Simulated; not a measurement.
# In started on a Na site in rocksalt NaF, 64 atoms, charge +1

Computed with DFT, PBEsol, PAW, plane waves.

Command:

```sh
dft run in.yaml --threads 8 --pin off --max-ram 118750MiB --runs-dir r --events-out ev --progress --plain --backend cuda --devices 0, --max-vram 170GiB
```

The input less its lattice and atoms (starting moments on atoms near the defect: 1 μB in all):

```yaml
crystal:
  symmetry: { detect: false }
kpoints:
  mp_grid: { grid: [1, 1, 1], shift: [0.25, 0.25, 0.25] }
hamiltonian:
  xc: pbesol
total_charge: 1
magnetization:
  spin_polarized: true
scf:
  occupations: { method: fermi_dirac, width: 0.01 }
relax:
  f_tol: 0.03
  max_steps: 80
  escape_saddle: false
  adjacent_minimum: "off"
output:
  forces: true
  eigenvalues: true
  populations: true
  charged_corrections: { epsilon: 5.1 }
```

Start:

```xyz
64
Lattice="9.2600 0.0000 0.0000 0.0000 9.2600 0.0000 0.0000 0.0000 9.2600" Properties=species:S:1:pos:R:3 pbc="T T T"
F     2.3363    9.2481    0.0198
F     2.3009    0.0161    4.6095
F     2.3267    4.6207    9.2242
F     2.2962    4.6429    4.6013
F     6.9549    0.0160    9.2507
F     6.9052    0.0040    4.6107
F     6.9705    4.6393    9.2533
F     6.9334    4.6480    4.6533
F     9.2511    2.3421    0.0255
F     0.0279    2.2984    4.6144
F     9.2582    6.9442    9.2293
F     0.0189    6.9666    4.6259
F     4.6318    2.3359    0.0103
F     4.6342    2.3026    4.6140
F     4.6000    6.9427    9.2464
F     4.5976    6.9960    4.6272
F     0.0000    0.0005    2.3119
F     9.2404    9.2503    6.9523
F     0.0189    4.6735    2.3263
F     9.2574    4.6320    6.9577
F     4.6380    9.2380    2.3341
F     4.6430    0.0070    6.8895
F     4.6070    4.6075    2.2981
F     4.6340    4.6333    6.9451
F     2.3389    2.3146    2.3073
F     2.3125    2.3089    6.9075
F     2.3072    6.9200    2.2886
F     2.3228    6.9453    6.9407
F     6.9348    2.2913    2.3255
F     6.9367    2.3197    6.9404
F     6.9206    6.9507    2.2658
F     6.9906    6.9587    6.9497
Na    0.0154    0.0393    0.0093
Na    9.2553    0.0246    4.6364
Na    0.0099    4.6073    9.2557
Na    9.2536    4.6049    4.6389
Na    4.6575    0.0102    9.2591
Na    4.6365    9.2483    4.6190
Na    4.6758    4.6304    0.0316
Na    2.2903    2.3200    9.2350
Na    2.2939    2.3159    4.6069
Na    2.3160    6.9707    0.0003
Na    2.2839    6.9072    4.6189
Na    6.9503    2.3228    0.0628
Na    6.9283    2.3242    4.6256
Na    6.9220    6.9298    0.0276
Na    6.9419    6.9607    4.6387
Na    2.3017    0.0035    2.2883
Na    2.3171    0.0015    6.9692
Na    2.3206    4.5953    2.3033
Na    2.2866    4.6299    6.9183
Na    6.9326    0.0112    2.3153
Na    6.9380    9.2379    6.9175
Na    6.9363    4.6518    2.2962
Na    6.9665    4.6485    6.9500
Na    0.0130    2.3291    2.3150
Na    0.0193    2.3138    6.9024
Na    9.2378    6.9176    2.3081
Na    0.0221    6.9479    6.9082
Na    4.6337    2.3195    2.3338
Na    4.6136    2.2960    6.9514
Na    4.6310    6.9444    2.3215
Na    4.6139    6.9531    6.9345
In    4.6198    4.6172    4.6310
```

Steps:

```json
{"step": "start", "energy less the first (eV)": "0.000", "largest force component (eV/Å)": "0.684"}
{"step": "1", "energy less the first (eV)": "-0.413", "largest force component (eV/Å)": "0.315"}
{"step": "2", "energy less the first (eV)": "-0.509", "largest force component (eV/Å)": "0.216"}
{"step": "3", "energy less the first (eV)": "-0.535", "largest force component (eV/Å)": "0.009"}
{"step": "4", "energy less the first (eV)": "-0.535", "largest force component (eV/Å)": "0.010"}
```

A structure on the way, about -0.41 eV from the start:

```
F Na In
1.0
     9.26000    0.00000    0.00000
     0.00000    9.26000    0.00000
     0.00000    0.00000    9.26000
F Na In
32 31 1
Cartesian
  2.3234 9.2546 0.0065
  2.3177 0.0118 4.6104
  2.3217 4.6163 9.2434
  2.3274 4.6438 4.6196
  6.9332 0.0145 9.2597
  6.9139 9.2586 4.6193
  6.9415 4.6370 9.2565
  6.9169 4.6403 4.6433
  0.0011 2.3348 0.0222
  0.0153 2.3158 4.6207
  0.0088 6.9364 9.2474
  0.0110 6.9491 4.6356
  4.6364 2.3362 0.0024
  4.6354 2.3438 4.6096
  4.6195 6.9318 9.2493
  4.6121 6.9518 4.6280
  0.0009 9.2588 2.3075
  9.2504 0.0012 6.9383
  0.0090 4.6565 2.3304
  9.2595 4.6290 6.9324
  4.6396 9.2518 2.3390
  4.6404 0.0060 6.9011
  4.6169 4.6156 2.3201
  4.6346 4.6346 6.9038
  2.3345 2.3333 2.3270
  2.3207 2.3215 6.9153
  2.3281 6.9202 2.3060
  2.3212 6.9358 6.9284
  6.9224 2.3123 2.3184
  6.9282 2.3341 6.9118
  6.9217 6.9323 2.2852
  6.9530 6.9445 6.9294
  9.2537 0.0187 9.2589
  0.0072 0.0171 4.6256
  9.2587 4.6143 9.2468
  9.2583 4.6153 4.6293
  4.6417 0.0051 0.0054
  4.6365 9.2466 4.6246
  4.6473 4.6270 0.0147
  2.2999 2.3173 9.2504
  2.2731 2.2835 4.6192
  2.3184 6.9648 0.0029
  2.2679 6.9497 4.6172
  6.9582 2.3126 0.0292
  6.9566 2.2876 4.6159
  6.9482 6.9435 0.0173
  6.9732 6.9818 4.6330
  2.3020 0.0053 2.2880
  2.3131 9.2584 6.9571
  2.2944 4.6140 2.2840
  2.2696 4.6339 6.9686
  6.9428 0.0085 2.3141
  6.9476 9.2445 6.9377
  6.9689 4.6455 2.2708
  6.9869 4.6441 6.9733
  0.0045 2.3129 2.3113
  0.0090 2.3089 6.9217
  9.2548 6.9254 2.3086
  0.0032 6.9578 6.9358
  4.6240 2.2931 2.2960
  4.6210 2.2750 6.9740
  4.6313 6.9817 2.2934
  4.6061 6.9788 6.9641
  4.6258 4.6328 4.6289
```

End:

```
F Na In
1.0
     9.26000    0.00000    0.00000
     0.00000    9.26000    0.00000
     0.00000    0.00000    9.26000
F Na In
32 31 1
Direct
  0.25069 0.00019 0.99943
  0.25123 0.00017 0.49943
  0.25124 0.50019 0.99943
  0.25267 0.50018 0.49944
  0.74905 0.00018 0.99944
  0.74850 0.00019 0.49944
  0.74850 0.50019 0.99943
  0.74701 0.50018 0.49944
  0.99987 0.25101 0.99943
  0.99985 0.25156 0.49944
  0.99987 0.74936 0.99943
  0.99986 0.74882 0.49943
  0.49987 0.25155 0.99942
  0.49986 0.25302 0.49946
  0.49987 0.74882 0.99943
  0.49987 0.74737 0.49943
  0.99987 0.00018 0.25026
  0.99987 0.00019 0.74861
  0.99986 0.50018 0.25079
  0.99987 0.50019 0.74807
  0.49986 0.00019 0.25079
  0.49987 0.00018 0.74807
  0.49986 0.50019 0.25222
  0.49986 0.50019 0.74657
  0.25149 0.25180 0.25106
  0.25150 0.25181 0.74782
  0.25149 0.74857 0.25106
  0.25149 0.74856 0.74781
  0.74825 0.25182 0.25107
  0.74825 0.25180 0.74784
  0.74825 0.74857 0.25108
  0.74825 0.74856 0.74782
  0.99988 0.00018 0.99944
  0.99985 0.00017 0.49944
  0.99987 0.50019 0.99945
  0.99985 0.50019 0.49943
  0.49986 0.00018 0.99943
  0.49986 0.00018 0.49943
  0.49987 0.50020 0.99944
  0.24873 0.24904 0.99943
  0.24365 0.24398 0.49945
  0.24873 0.75131 0.99943
  0.24367 0.75638 0.49944
  0.75101 0.24905 0.99943
  0.75608 0.24397 0.49945
  0.75100 0.75133 0.99943
  0.75606 0.75639 0.49944
  0.24873 0.00018 0.24830
  0.24873 0.00018 0.75057
  0.24366 0.50018 0.24324
  0.24366 0.50018 0.75563
  0.75101 0.00018 0.24830
  0.75101 0.00019 0.75058
  0.75607 0.50018 0.24324
  0.75608 0.50018 0.75567
  0.99986 0.24905 0.24830
  0.99986 0.24905 0.75060
  0.99986 0.75134 0.24830
  0.99987 0.75132 0.75057
  0.49987 0.24398 0.24322
  0.49987 0.24397 0.75566
  0.49987 0.75637 0.24323
  0.49988 0.75639 0.75565
  0.49983 0.50020 0.49941
```

The calculation finished and met its thresholds.

Time: 4.2 s of wall time on one NVIDIA GB200 with 8 processor threads, on a host shared with other runs; peak host memory 1.9 GiB.

Question: How much energy did the relaxation gain, and which atom moved most?

Answer: 0.53 eV in 4 steps, from a start with small random displacements; atom 60 (Na) moved 0.10 Å, the median atom 0.04 Å (drift of the whole cell removed).

The moment started at 1 μB and ended at 1.0 μB; no other spin state is shown. The one k point has no symmetry partners, which can distort the end along one axis.
